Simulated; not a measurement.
Levels of theory for ScAlN2 (ordering on wurtzite)

All numbers come from a PAW code. (Calculated; spin-unpolarised; the phase may be known or hypothetical.)

Structure: ScAlN2 as one 8-atom ordering (P3m1) on the wurtzite lattice, at its r2SCAN minimum. It is trigonal, P3m1 (No. 156); conventional cell a = 3.304 Å, c = 10.442 Å, 12.34 Å³ an atom. Al has 4 N at 1.89–1.98 Å; Sc has 4 N at 2.02–2.13 Å; Al has 4 N at 1.88–1.97 Å; Sc has 4 N at 2.04–2.15 Å; N has 4 Al at 1.89–1.97 Å; N has 4 Sc at 2.04–2.13 Å; N has 1 Al at 1.88 Å and 3 Sc at 2.02 Å; N has 3 Al at 1.98 Å and 1 Sc at 2.15 Å.

```cif
data_structure
_symmetry_space_group_name_H-M 'P 1'
_symmetry_Int_Tables_number 1
_cell_length_a 3.3038
_cell_length_b 3.3038
_cell_length_c 10.4416
_cell_angle_alpha 90.000
_cell_angle_beta 90.000
_cell_angle_gamma 120.000
_cell_volume 98.70
loop_
_atom_site_label
_atom_site_type_symbol
_atom_site_fract_x
_atom_site_fract_y
_atom_site_fract_z
_atom_site_occupancy
Al1 Al 0.33333 0.66667 0.01130 1
Sc1 Sc 0.33333 0.66667 0.48321 1
Al2 Al 0.66667 0.33333 0.23923 1
Sc2 Sc 0.66667 0.33333 0.75566 1
N1 N 0.33333 0.66667 0.19254 1
N2 N 0.33333 0.66667 0.68722 1
N3 N 0.66667 0.33333 0.41906 1
N4 N 0.66667 0.33333 0.96178 1
```

Relaxed lattice by functional, symmetry kept:
```csv
functional,k mesh,a (Å),c (Å),volume (Å³/atom)
PBE,12×12×2,3.322,10.498,12.54
r2SCAN,12×12×2,3.304,10.442,12.34
```

Gaps on the r2SCAN cell, each the least over its mesh and the special points:

| level | k mesh | gap (eV) | kind | edges | least direct gap (eV) |
| --- | --- | --- | --- | --- | --- |
| PBE | 12×12×4 | 3.12 | direct | K | 3.12 |
| r2SCAN | 12×12×4 | 3.50 | direct | K | 3.50 |
| HSE06 | 6×6×2 | 4.39 | indirect | K → H | 4.39 |
| PBE0 | 6×6×2 | 5.12 | indirect | K → H | 5.12 |

PBE: smearing of 0.02 eV; the others have fixed occupations.
Wave cutoffs: 420 eV, 500 eV (r2SCAN).

With HSE06 the valence top lies at K and the conduction bottom at H, 4.385 eV higher; the smallest vertical gap, at K, is 4.389 eV. Least and direct gap differ so little that the kind isn't settled.

r2SCAN covers 30 % of the step from PBE to HSE06, while HSE06 needs about 4 times r2SCAN's rough cost (on a coarser mesh). Direct and least gap lie within 0.04 eV at some levels, so the kind of gap isn't settled.

r2SCAN (ground state on 9×9×2): ε∞: 5.36 along x and y, 5.28 along z. Born charges, averaged over directions: Al +2.60 to +2.82, Sc +2.99 to +3.22, N -3.09 to -2.72 e.

Cost: 7 timed runs behind this (inputs of 8 atoms) needed 7.8 s to 2.1 min of wall time each (median 28 s), on 4 threads of Arm Neoverse V2. Of these: PBE band structure, 7.8 s; r2SCAN single point, 14 s; PBE relaxation, 24 s; r2SCAN relaxation, 28 s; HSE06 single point, 63 s; PBE0 single point, 69 s. Launch command: `dft run input.yaml --threads 4 --pin off --max-ram 6451MiB --backend cpu --events-out ev --progress --plain --runs-dir out`. This isn't a like-for-like benchmark. The hosts were shared, so the times are rough. The program was a development build.
